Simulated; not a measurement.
The elements of this relaxed trial crystal are hidden behind letters.

```
lattice vectors (Å)
   5.9885    0.0000    0.0000
  -2.9942    5.1862    0.0000
   0.0000    0.0000    2.9007
fractional positions
X 0.0000 0.0000 0.0000
Z 0.4985 0.9971 0.0000
Z 0.0029 0.5015 0.0000
Z 0.4985 0.5015 0.0000
Q 0.1727 0.8273 0.5000
Q 0.6547 0.8273 0.5000
Q 0.6667 0.3333 0.5000
Q 0.1727 0.3453 0.5000
```

All numbers below come from DFT PBE, scalar-relativistic, plane waves, PAW. Cutoff 420 eV, Γ-centred 6×6×10 mesh (8-atom cell), Gaussian smearing of 0.10 eV, no spin polarisation.

| Quantity | Value |
| --- | --- |
| Space group | P-6m2 (No. 187) |
| Conventional cell | a = 5.988 Å, c = 2.901 Å |
| Volume per atom | 11.26 Å³ |
| Density | 12.72 g/cm³ |
| Energy over the elements | −1.15 eV/atom |
| Gap on the 6×6×10 mesh of the 8-atom cell | 0 eV (a metal) |

Energies are uncorrected and count from the elements' standard states at the same level.

Task: X is a d-block element of period 5, Z is a d-block element of period 6 and Q is a p-block element of period 2. Which elements are they?

Result: X = Zr, Z = Ta, Q = N, so the formula is ZrTa3N4. Density times volume gives a mean mass of 12.72 × 11.26/1.6605 = 86.3 u per atom, and this set has 86.3 u. Around Zr lie 6 N at 2.30 Å, 2 Zr at 2.90 Å and 6 Ta at 2.99 Å; Ta is surrounded by 6 N at 2.23–2.27 Å, 6 Ta at 2.90–3.02 Å and 2 Zr at 2.99 Å; N on a site of symmetry mm2 is surrounded by 4 Ta at 2.23 Å and 2 Zr at 2.30 Å; 1 more site not described. Other sets within the hints have nearly the same mass, so mass alone doesn't settle it; this one was computed.

These runs have no spin–orbit coupling, which can matter for Ta. A later test with randomly moved atoms came back to the same energy, though modes that don't fit the test's cell weren't probed. Another cell of the same search, in P-6m2, lies 19 meV/atom lower, so this cell isn't the stable form at this level.

Wall times with 8 atoms in the input, where recorded: PBE single point (2 runs), 18 to 19 s each; PBE cell relaxation (3 runs), 21 s to 2 min each. They ran on one thread of Intel Xeon Platinum 8259CL (Skylake/Cascade Lake). Launch command: `dft run input.yaml --threads 1 --pin off --max-ram 2560MiB --backend cpu --events-out ev --progress --plain --runs-dir out`. The times give a sense of scale, and aren't a controlled comparison. The hosts were shared with other jobs. The program was a development build.
